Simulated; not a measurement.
**Eigenvalues along a path: GaP (rocksalt type)**

```
CELL_PARAMETERS angstrom
0.00000 2.09660 2.09660
2.09660 0.00000 2.09660
2.09660 2.09660 0.00000
ATOMIC_POSITIONS crystal
Ga 0.00000 0.00000 0.00000
P 0.50000 0.50000 0.50000
```

The cell comes from a relaxation on PAW files under the same functional, begun from a prototype that needn't be the stable phase.

Level of theory: DFT with r²SCAN, scalar-relativistic, in the program; a Γ-centred 14×14×14 k mesh, Fermi–Dirac smearing of 0.05 eV, no spin polarisation. LAPW: all electrons, basis error target 1 meV/atom.

This run: volume at 0.55 of the series' base cell.

Path points, in fractions of the reciprocal vectors: Γ (0.000, 0.000, 0.000), X (0.500, 0.000, 0.500), U (0.625, 0.250, 0.625), K (0.375, 0.375, 0.750), L (0.500, 0.500, 0.500), W (0.500, 0.250, 0.750). The distance column jumps between branches of the path. Levels in eV from the Fermi level; bands 9 to 19, counted from the lowest band of the run. The gap is zero, the pressure 214.0 GPa.

```
# k(1/Å) point b9 b10 b11 b12 b13 b14 b15 b16 b17 b18 b19
0.000 Γ -21.51 -17.61 -17.61 -17.53 -17.53 -17.53 -0.28 -0.28 -0.28 6.30 6.30
0.187 - -21.37 -17.63 -17.60 -17.54 -17.52 -17.52 -0.70 -0.70 -0.48 5.72 6.80
0.375 - -20.97 -17.69 -17.58 -17.58 -17.48 -17.48 -1.67 -1.67 -0.98 4.59 5.82
0.562 - -20.35 -17.73 -17.62 -17.55 -17.42 -17.42 -2.80 -2.80 -1.71 2.72 3.46
0.749 - -19.61 -17.68 -17.63 -17.52 -17.34 -17.34 -3.87 -3.87 -2.84 0.17 2.49
0.937 - -19.11 -17.73 -17.49 -17.25 -17.25 -17.02 -4.83 -4.79 -4.79 -1.24 1.73
1.124 - -18.99 -17.78 -17.46 -17.17 -17.17 -15.75 -7.30 -5.48 -5.48 -1.84 1.18
1.311 - -18.99 -17.81 -17.44 -17.12 -17.12 -14.05 -9.74 -5.92 -5.92 -2.11 0.85
1.498 X -19.00 -17.82 -17.43 -17.10 -17.10 -12.28 -11.75 -6.07 -6.07 -2.20 0.75
1.565 - -19.00 -17.82 -17.44 -17.10 -17.10 -12.26 -11.75 -6.26 -6.05 -2.06 0.84
1.631 - -18.98 -17.81 -17.44 -17.12 -17.10 -12.19 -11.72 -6.74 -5.98 -1.74 1.12
1.697 - -18.95 -17.80 -17.46 -17.14 -17.10 -12.09 -11.69 -7.39 -5.87 -1.38 1.60
1.763 - -18.91 -17.79 -17.48 -17.17 -17.11 -11.94 -11.64 -8.10 -5.72 -1.07 2.28
1.830 - -18.86 -17.78 -17.51 -17.21 -17.12 -11.75 -11.59 -8.83 -5.53 -0.81 3.12
1.896 - -18.81 -17.76 -17.54 -17.25 -17.13 -11.56 -11.53 -9.53 -5.29 -0.57 4.05
1.962 - -18.75 -17.74 -17.57 -17.29 -17.14 -11.61 -11.27 -10.11 -5.02 -0.35 5.06
2.028 U -18.68 -17.72 -17.60 -17.34 -17.15 -11.87 -10.98 -10.44 -4.72 -0.12 6.10
2.946 K -18.68 -17.72 -17.60 -17.34 -17.15 -11.87 -10.98 -10.44 -4.72 -0.12 6.10
3.144 - -18.47 -17.69 -17.69 -17.46 -17.19 -13.61 -10.16 -9.93 -3.59 0.67 8.43
3.343 - -18.31 -17.76 -17.72 -17.55 -17.25 -15.35 -9.26 -8.65 -2.20 1.66 6.50
3.542 - -18.45 -17.82 -17.78 -17.59 -17.31 -16.59 -8.02 -7.15 -0.65 2.89 4.92
3.740 - -19.25 -17.78 -17.77 -17.60 -17.38 -17.12 -6.47 -5.49 0.71 4.04 4.32
3.939 - -20.17 -17.73 -17.70 -17.59 -17.44 -17.33 -4.69 -3.75 0.88 4.86 5.85
4.138 - -20.90 -17.67 -17.64 -17.56 -17.49 -17.45 -2.80 -2.07 0.33 6.08 6.77
4.336 - -21.35 -17.63 -17.61 -17.54 -17.52 -17.52 -1.08 -0.78 -0.12 6.12 6.41
4.535 Γ -21.51 -17.61 -17.61 -17.53 -17.53 -17.53 -0.28 -0.28 -0.28 6.30 6.30
4.697 - -21.41 -17.62 -17.62 -17.54 -17.52 -17.52 -0.98 -0.32 -0.32 6.21 6.47
4.860 - -21.10 -17.64 -17.64 -17.55 -17.49 -17.49 -2.64 -0.41 -0.41 5.93 6.83
5.022 - -20.60 -17.68 -17.68 -17.57 -17.44 -17.44 -4.69 -0.49 -0.49 5.51 6.38
5.184 - -19.92 -17.73 -17.73 -17.57 -17.38 -17.38 -6.80 -0.50 -0.50 5.08 5.17
5.346 - -19.12 -17.79 -17.79 -17.51 -17.31 -17.31 -8.86 -0.42 -0.42 3.98 3.98
5.508 - -18.39 -17.83 -17.83 -17.25 -17.25 -17.21 -10.76 -0.23 -0.23 2.96 2.96
5.671 - -18.08 -17.86 -17.86 -17.21 -17.21 -16.44 -12.39 0.03 0.03 2.19 2.19
5.833 L -18.02 -17.87 -17.87 -17.20 -17.20 -15.85 -13.22 0.18 0.18 1.86 1.86
5.965 - -18.00 -17.91 -17.86 -17.24 -17.20 -15.70 -13.17 -0.74 -0.47 2.24 2.38
6.098 - -18.02 -17.95 -17.83 -17.33 -17.20 -15.32 -13.04 -2.25 -1.74 2.78 2.91
6.230 - -18.17 -17.88 -17.77 -17.40 -17.19 -14.79 -12.81 -3.79 -3.17 3.26 3.38
6.363 - -18.32 -17.82 -17.69 -17.45 -17.18 -14.14 -12.46 -5.28 -4.63 3.72 3.94
6.495 - -18.45 -17.76 -17.62 -17.49 -17.16 -13.39 -11.98 -6.69 -6.03 4.21 4.60
6.627 - -18.55 -17.72 -17.57 -17.53 -17.13 -12.56 -11.36 -8.00 -7.34 4.72 5.36
6.760 - -18.61 -17.68 -17.56 -17.55 -17.11 -11.67 -10.60 -9.18 -8.54 5.19 6.19
6.892 W -18.63 -17.67 -17.55 -17.55 -17.10 -11.06 -9.88 -9.88 -9.39 5.42 6.77
6.986 - -18.65 -17.65 -17.62 -17.48 -17.10 -11.11 -10.39 -9.34 -9.28 4.56 6.46
7.080 - -18.70 -17.67 -17.62 -17.41 -17.10 -11.24 -10.85 -8.96 -8.76 3.29 5.24
7.173 - -18.76 -17.72 -17.58 -17.33 -17.10 -11.38 -11.26 -8.51 -8.17 2.04 4.09
7.267 - -18.84 -17.76 -17.53 -17.26 -17.10 -11.61 -11.51 -7.97 -7.58 0.85 3.05
7.361 - -18.91 -17.78 -17.49 -17.20 -17.10 -11.90 -11.62 -7.37 -7.02 -0.25 2.14
7.454 - -18.96 -17.81 -17.46 -17.14 -17.10 -12.11 -11.69 -6.77 -6.53 -1.20 1.41
7.548 - -18.99 -17.82 -17.44 -17.11 -17.10 -12.24 -11.74 -6.28 -6.19 -1.92 0.92
7.642 X -19.00 -17.82 -17.43 -17.10 -17.10 -12.28 -11.75 -6.07 -6.07 -2.20 0.75
```

The run behind this (2 atoms in its input) took 14 s on one thread of Intel Xeon 6975P-C (Granite Rapids), with a peak memory of 0.52 GiB. Launch command: `dft run input.yaml --threads 1 --pin off --max-ram 2048MiB --backend cpu --events-out ev --progress --plain --runs-dir out`. The host was shared, and the program was a development build.
